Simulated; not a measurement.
The numbers come from plane-wave PAW DFT: PBE, no spin polarisation, 420 eV, 6×6×6 Γ-centred k points, methfessel-paxton occupations (width 0.0192 eV). Nothing was relaxed.

Computed maps in the lattice plane spanned by b (left to right, 5.40 Å, 16 points from zero) and c (bottom to top, 5.40 Å, 16 points from zero), 60° apart, at height 0.625 along a. The fields are smooth PAW ones with compensation charges, not the true ones near nuclei.

Valence density. Digits on a logarithmic scale: 0 up to 0.03 e/Å³, each further digit a factor of 1.6, 9 from 1.3 e/Å³ up:
```
5544445556788765
6655555666666666
8876556788766667
9998656899986668
9999866899998668
9999976799999767
8999986689999866
6899986668999865
5678876666788765
5556666666666655
4445556788765554
4444556899986554
4444456899998654
4444445799999754
4444445689999865
5444445568999865
```

ELF. Ten even steps from '0' (0.16) to '9' (0.75):
```
4455554431133113
1114641111111111
4411441144113311
9984131489931313
9889411498893113
9818911198189111
4988931139889411
1489931313998413
4114411331144114
6411111111111114
5554431133113445
4345641499941465
3113541498894145
4101451188188115
5311354149889414
6543456414999414
```

Task: The cell is ZrMo₂. Which atoms lie within 0.2 Å of this plane, and where (fractions of b and c)?

Result: Mo at (0.62, 0.62), Mo at (0.62, 0.12), Mo at (0.12, 0.62). The whole cell:
```yaml
crystal:
  lattice:
    - [0.00000, 3.82144, 3.82144]
    - [3.82144, 0.00000, 3.82144]
    - [3.82144, 3.82144, 0.00000]
  atoms:
    - { symbol: Zr, position: [0.00000, 0.00000, 0.00000] }
    - { symbol: Zr, position: [0.25000, 0.25000, 0.25000] }
    - { symbol: Mo, position: [0.62500, 0.62500, 0.62500] }
    - { symbol: Mo, position: [0.12500, 0.62500, 0.62500] }
    - { symbol: Mo, position: [0.62500, 0.62500, 0.12500] }
    - { symbol: Mo, position: [0.62500, 0.12500, 0.62500] }
```

Origin: a known structure type with other elements, at an estimated volume, so it need not be a known compound.

Cost: the run behind this (6 atoms in its input) needed 64 s of wall time on one thread (processor not recorded). The program was a development build.
